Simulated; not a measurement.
CuO:

```xyz
4
Lattice="3.4221 0.0000 0.0000 0.0000 3.4221 0.0000 0.0000 0.0000 4.2605" Properties=species:S:1:pos:R:3 pbc="T T T"
Cu    0.0000    1.7110    0.0000
Cu    1.7110    0.0000    2.1302
O     0.0000    0.0000    1.0651
O     0.0000    0.0000    3.1953
```

Measurements of this composition are mostly on another form, of space group No. 15.

```yaml
Program: an electronic-structure code
Task: relaxation of cell and atoms
Functional: PBE
Potentials_or_basis: built-in PAW
Cutoff: "420 eV (not typed: the program's choice for these potentials)"
k_mesh: 8 × 8 × 6
Occupations: fermi-dirac, width 0.05 eV
Spin: no spin polarisation
Hubbard_terms: Cu d U = 4.5 eV
```

At the start: volume 12.47 Å³/atom.

Task: How do energy, volume and symmetry change on relaxing?

Result: It ends after 14 steps and the volume is 11.37 Å³/atom (-8.8 %); space group P4_2/mmc (No. 131, to 0.05 Å).

Step by step:
| step | energy change (eV) | largest force (eV/Å) | volume (Å³) |
| --- | --- | --- | --- |
| 1 | 0.0000 | 0.0000 | 49.89 |
| 2 | -0.4132 | 0.0000 | 49.82 |
| 3 | -0.8546 | 0.0000 | 47.51 |
| 4 | -1.0657 | 0.0000 | 46.33 |
| 5 | -1.1119 | 0.0000 | 45.04 |
| 6 | -1.1119 | 0.0000 | 45.35 |
| 7 | -1.1120 | 0.0000 | 45.33 |
| 8 | -1.1956 | 0.0000 | 45.33 |
| 9 | -1.2215 | 0.0000 | 45.40 |
| 10 | -1.2247 | 0.0000 | 45.54 |
| 11 | -1.2249 | 0.0000 | 45.50 |
| 12 | -1.2273 | 0.0000 | 45.50 |
| 13 | -1.2274 | 0.0000 | 45.49 |
| 14 | -1.2274 | 0.0000 | 45.49 |

Final structure:
```xyz
4
Lattice="2.9623 0.0000 0.0000 0.0000 2.9623 0.0000 0.0000 0.0000 5.1838" Properties=species:S:1:pos:R:3 pbc="T T T"
Cu    0.0000    1.4812    0.0000
Cu    1.4812    0.0000    2.5919
O     0.0000    0.0000    1.2960
O     0.0000    0.0000    3.8879
```

Caveat: the electronic state changed during the relaxation; the plane-wave basis is chosen anew once the cell has moved, so the energies of steps on either side of that aren't comparable; the pressure holds a Pulay correction of +0.6 GPa for the finite cutoff; the run has no spin polarisation; U without spin polarisation on a metal has little footing.

Time and hardware: the PBE+U cell relaxation behind this (4 atoms in its input) needed 49 s (wall time) on 2 threads of Arm Neoverse V1, with a peak memory of 0.42 GiB. Launch command: `dft run input.yaml --threads 2 --pin off --max-ram 5632MiB --backend cpu --events-out ev --progress --plain --runs-dir out`. The host was shared, so the time is rough. The program was a development build.
